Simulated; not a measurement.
The guess for Cd3SnS4 was made by a generator: species swapped into a database cell of Cu3SbSe4 (I-42m, No. 121), with Cd on the Cu sites, Sn on the Sb sites and S on the Se sites. The dimensions are guesses.

```cif
data_structure
_symmetry_space_group_name_H-M 'I-42m'
_symmetry_Int_Tables_number 121
_cell_length_a 5.7971
_cell_length_b 5.7971
_cell_length_c 11.5214
_cell_angle_alpha 90.000
_cell_angle_beta 90.000
_cell_angle_gamma 90.000
_cell_volume 387.19
loop_
_atom_site_label
_atom_site_type_symbol
_atom_site_symmetry_multiplicity
_atom_site_Wyckoff_symbol
_atom_site_fract_x
_atom_site_fract_y
_atom_site_fract_z
_atom_site_occupancy
Cd1 Cd 4 d 0.50000 0.00000 0.25000 1
Cd2 Cd 2 b 0.50000 0.50000 0.00000 1
Sn1 Sn 2 a 0.00000 0.00000 0.00000 1
S1 S 8 i 0.76573 0.76573 0.36634 1
```

Level of theory: DFT PBE, scalar-relativistic, plane waves, PAW. Cutoff 420 eV, Gaussian smearing, Γ-centred meshes. Cell and atoms relax first on a coarse mesh, the cell is then made exact in the group found at 0.06 to 0.08 Å, and last on a converged mesh; the steps can't lower the symmetry of their start. No spin polarisation.

A guess keeps its type if space group and coordination stay and the shape of the cell changes little (axis ratios within about 15 %, angles within 6°); the volume may change.

Problem. Does this structure survive the relaxation?

Solution. It keeps its type. The symmetry stays I-42m (No. 121). The volume per atom grows by 15.8 %, from 24.2 to 28.0 Å³. The shortest distance goes from 2.45 Å (Cd–S) to 2.57 Å (Cd–S). The ratio c/a of the conventional cell changes by a factor of 1.00. Counting neighbours within 15 % of an atom's shortest distance, the start has Cd 4, S 4, Sn 4 and the end Cd 4, S 4, Sn 4.

Energies over the elements count from the elements' standard structures at the same level, with no fitted energy shifts. The references include grey tin.

Problem. At what energy does it end?

Solution. −0.520 eV/atom. A negative formation energy is needed for stability but isn't enough: competing phases decide.

The last run used a 6×6×6 mesh for its 8-atom cell and Gaussian smearing of 0.02 eV. The reference form of S is held partly by dispersion forces, which this level lacks. A later test with randomly moved atoms came back to the same energy, though modes that don't fit the test's cell weren't probed.

Of two of the runs behind this (PBE cell relaxation; inputs of 8 atoms), the shorter needed 66 s of wall time and the longer 4.5 min, on one thread of Intel Xeon at 2.5 GHz (Skylake/Cascade Lake). Launch command: `dft run input.yaml --threads 1 --pin off --max-ram 2560MiB --backend cpu --events-out ev --progress --plain --runs-dir out`. The hosts were shared with other jobs. The program was a development build.
